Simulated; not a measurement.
# TlCl: reading a single point

```
Tl Cl
1.0
     3.92607    0.00000    0.00000
     0.00000    3.92607    0.00000
     0.00000    0.00000    3.92607
Tl Cl
1 1
Cartesian
  0.0000 0.0000 0.0000
  1.9630 1.9630 1.9630
```

Method: r2SCAN, no spin polarisation; PAW, plane waves to 500 eV, 7×7×7 Γ-centred mesh, methfessel-paxton occupations (width 0.2748 eV), atoms fixed.

Describe some of the short contacts.

Tl–Cl at 3.40 Å: least valence density 0.08 e/Å³ and ELF 0.06 there, a closed-shell (ionic or weak) contact. Tl–Tl at 3.93 Å: least valence density 0.03 e/Å³ and ELF 0.02 there, so no covalent bond. Cl–Cl at 3.93 Å: least valence density 0.03 e/Å³ and ELF 0.02 there, so no covalent bond. Both are smooth PAW fields, read partly inside the augmentation spheres.

Metal or insulator? Give the gap.

The gap is 2.66 eV, direct at the points sampled.

What is the character of the valence top and the conduction bottom?

Within 0.7 eV of the edges, the states project mainly on Cl p (76 %) and Tl s (21 %) below the gap and on Tl p (82 %) above it.

Which element gives electrons and which takes them?

Bader charges in e: Tl +0.75, Cl -0.75. In the mean Tl gives up most and Cl takes most.

Origin: a known structure type with other elements, at an estimated volume, so it need not be a known compound. Caveats: no spin-orbit coupling, which can shift this gap by tenths of an eV; wide smearing; the mesh misses a band edge that the path finds.

Time and hardware: the run behind this (2 atoms in its input) took 12 s of wall time on one thread (processor not recorded). The program was a development build.
